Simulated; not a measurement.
Method: DFT PBE, scalar-relativistic, plane waves, PAW. All cells share a 420 eV cutoff and Γ-centred k meshes spaced at most about 0.3 Å⁻¹ (about 0.25 or finer for metals, 2π included). Spin is collinear in cells that carry moments; the others ran without spin or lost their moments.

All energies are static (0 K, no zero-point motion).

Two forms of Be2CoO3 were relaxed alike.

A. (no moments)

```yaml
crystal:
  lattice:
    - [2.74033, 0.00000, 0.00000]
    - [-1.37016, 2.37319, 0.00000]
    - [0.00000, 0.00000, 7.35858]
  atoms:
    - { symbol: Be, position: [0.00000, 0.00000, 0.01868] }
    - { symbol: Be, position: [0.66667, 0.33333, 0.31851] }
    - { symbol: Co, position: [0.33333, 0.66667, 0.65995] }
    - { symbol: O, position: [0.66667, 0.33333, 0.08378] }
    - { symbol: O, position: [0.33333, 0.66667, 0.38044] }
    - { symbol: O, position: [0.00000, 0.00000, 0.78864] }
```

B. (opposed moments near 2.3 μB on the magnetic atoms; signs in the order of the file 0 0 0 0 + − 0 0 0 0 0 0)

```yaml
crystal:
  lattice:
    - [2.73240, 0.00000, 0.00000]
    - [-1.36620, 2.36632, 0.00000]
    - [0.00000, 0.00000, 14.95858]
  atoms:
    - { symbol: Be, position: [0.00000, 0.00000, 0.00896] }
    - { symbol: Be, position: [0.66667, 0.33333, 0.15635] }
    - { symbol: Be, position: [0.00000, 0.00000, 0.50896] }
    - { symbol: Be, position: [0.66667, 0.33333, 0.65635] }
    - { symbol: Co, position: [0.33333, 0.66667, 0.32292] }
    - { symbol: Co, position: [0.33333, 0.66667, 0.82292] }
    - { symbol: O, position: [0.66667, 0.33333, 0.04563] }
    - { symbol: O, position: [0.33333, 0.66667, 0.19124] }
    - { symbol: O, position: [0.66667, 0.33333, 0.54563] }
    - { symbol: O, position: [0.33333, 0.66667, 0.69124] }
    - { symbol: O, position: [0.00000, 0.00000, 0.39991] }
    - { symbol: O, position: [0.00000, 0.00000, 0.89991] }
```

Problem. Which magnetic state is lower, and by how much?

Solution. B is lower, by 23 meV/atom. The two are one arrangement of atoms in two magnetic states, so this is the energy between those states, with the strain that each brings. A has Be and Co ordered on zinc blende sites, space group P3m1 (No. 156), 8.0 Å³/atom and no gap on its mesh; B has Be and Co ordered on zinc blende sites, space group P3m1 (No. 156), 8.1 Å³/atom and no gap. Both come from invented guesses.

For metals, differences of a few meV/atom aren't resolved. In such compounds of Co a zero gap at this level may well be an artefact, since no Hubbard U is applied. In P3m1 at 8.0 Å³/atom an odd number of electrons in the primitive cell allows no gap without spin; a larger cell or a magnetic state could open one. The magnetic state reached may not be the lowest.
